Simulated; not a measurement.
Cu Kα1 powder pattern (kinematic, no thermal factors).
2θ (°) (relative intensity): 11.00 (100), 22.10 (3), 31.03 (29), 33.02 (14), 38.43 (61), 45.09 (4), 46.25 (30), 55.21 (17), 55.74 (3), 56.48 (9), 57.27 (5), 60.19 (1), 64.69 (3), 65.85 (2), 66.58 (6), 69.27 (10), 73.94 (5), 74.81 (7), 78.73 (1), 82.33 (1), 83.61 (9)

The pattern is computed from a structure relaxed with the program, DFT PBE, scalar-relativistic, plane waves, PAW. Collinear spin, ending at -1.0 μB a primitive cell. Its elements are Mo, Se, V.

Q: Give the structure.

A: VMo$_{3}$Se$_{8}$.
Space group P-6m2 (No. 187). a = 3.325 Å, b = 3.325 Å, c = 32.146 Å, α = 90.00°, β = 90.00°, γ = 120.00°
```csv
atom,site,symmetry,x,y,z
V,1b,-6m2,0.0000,0.0000,0.5000
Mo,2g,3m.,0.0000,0.0000,0.7475
Mo,1a,-6m2,0.0000,0.0000,0.0000
Se,2h,3m.,0.3333,0.6667,0.7993
Se,2h,3m.,0.3333,0.6667,0.0519
Se,2h,3m.,0.3333,0.6667,0.3044
Se,2h,3m.,0.3333,0.6667,0.5498
```

A pattern alone doesn't exclude other cells with like lines; this is the one computed.

It was reached by relaxing an invented guess, and it needn't be the stable form of this composition. No dispersion correction is applied, so the spacing between layers, chains or molecules is poorly fixed.

Run times: of two of the runs behind this (inputs of 12 atoms), the shorter took 5.2 min of wall time and the longer 5.6 min, on 4 threads of Intel Xeon at 2.7 GHz. Of these: PBE cell relaxation, 5.6 min. The hosts were shared, and the program was a development build.
